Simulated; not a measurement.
All numbers below come from DFT PBE, scalar-relativistic, plane waves, PAW. Cutoff 420 eV, Γ-centred meshes of about 0.25 Å⁻¹ or finer for metals and 0.3 Å⁻¹ for insulators (2π included), Gaussian smearing. No spin polarisation.

Temperature and zero-point effects are left out.

Two forms of W₂Se were relaxed alike.

A.

```
CELL_PARAMETERS angstrom
1.59008 0.91804 5.90741
-1.59008 0.91804 5.90741
0.00000 -1.83607 5.90741
ATOMIC_POSITIONS crystal
W 0.78138 0.78138 0.78138
W 0.21862 0.21862 0.21862
Se 0.00000 0.00000 0.00000
```

B.

```
CELL_PARAMETERS angstrom
-1.50334 2.27258 3.63175
1.50334 -2.27258 3.63175
1.50334 2.27258 -3.63175
ATOMIC_POSITIONS crystal
W 0.81473 0.81473 0.00000
W 0.18527 0.18527 0.00000
Se 0.50000 0.00000 0.50000
```

Question: Which form is favoured at zero pressure, and by what margin per atom?

Answer: A is lower, by 142 meV/atom. A has the anti-cadmium chloride type, space group R-3m (No. 166), 17.2 Å³/atom and no gap on its mesh; B has space group Immm (No. 71), 16.5 Å³/atom and no gap. Counting Se atoms around W (those within 1.25 times the shortest such distance or 1.15 times the sum of covalent radii), A has W 3 and B has W 4. The lower one is the more open, so pressure narrows the difference. Even the lower one lies +0.40 eV/atom against the reference forms of the elements (uncorrected), so neither is stable at this level. Both come from trial cells of a structure search, whose lowest cell (P6_3mc, 18.5 Å³/atom) lies 23 meV/atom below the lower of the two.

These runs have no spin–orbit coupling, which can matter for W. Cells relaxed within their symmetry can be saddle points. Some structure types and database cells were kept out of the candidates from the start, so a known form may be missing.

Cost: 3 of the runs behind this (PBE cell relaxation; inputs of 3 to 6 atoms) needed 75 s to 3.2 min of wall time each, on one thread of Intel Xeon at 2.7 GHz. Launch command: `dft run input.yaml --threads 1 --pin off --max-ram 2560MiB --backend cpu --events-out ev --progress --plain --runs-dir out`. The hosts were shared, and the program was a development build.
